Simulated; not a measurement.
# TiMo: the cost of one run

Computed with an electronic-structure code (DFT PBE, scalar-relativistic, plane waves, PAW, unless a step's input says otherwise).

**1. The starting structure**

Symmetry: Pm-3m, No. 221, cubic system. The conventional cell has a = 3.168 Å, b = 3.168 Å, c = 3.168 Å, α = 90.00°, β = 90.00°, γ = 90.00°. Ti (site symmetry m-3m) is surrounded by 8 Mo at 2.74 Å. Mo (site symmetry m-3m) is surrounded by 8 Ti at 2.74 Å.

As a file:

```cif
data_structure
_symmetry_space_group_name_H-M 'P 1'
_symmetry_Int_Tables_number 1
_cell_length_a 3.1681
_cell_length_b 3.1681
_cell_length_c 3.1681
_cell_angle_alpha 90.000
_cell_angle_beta 90.000
_cell_angle_gamma 90.000
_cell_volume 31.80
loop_
_atom_site_label
_atom_site_type_symbol
_atom_site_fract_x
_atom_site_fract_y
_atom_site_fract_z
_atom_site_occupancy
Ti1 Ti 0.00000 0.00000 0.00000 1
Mo1 Mo 0.50000 0.50000 0.50000 1
```

Recipe of the guess: random cell by space group and Wyckoff sites (Pm-3m, No. 221). Lengths come from tabulated atomic sizes and are only a guess.

**2. Probe: one point on a coarse mesh**

The input, input.yaml:

```yaml
crystal:
  lattice:
    - [3.16811963, 0.0, 0.0]
    - [0.0, 3.16811963, 0.0]
    - [0.0, 0.0, 3.16811963]
  atoms:
    - { symbol: Ti, position: [0.0, 0.0, 0.0] }
    - { symbol: Mo, position: [0.5, 0.5, 0.5] }
basis:
  ecutwfc: 420
kpoints:
  mp_grid: { grid: [6, 6, 6] }
hamiltonian:
  xc: pbe
scf:
  occupations: { method: gaussian, width: 0.1 }
  lower_state_search: "off"
output:
  forces: true
  stress: true
  eigenvalues: true
```

Launch:

```
$ dft run input.yaml --threads 1 --pin off --max-ram 2560MiB --backend cpu --events-out ev --progress --plain --runs-dir out
```

What time and memory should one allow on 1 thread of Intel Xeon at 2.70GHz, shared host?

About 1 s, with a peak of 0.31 GiB.
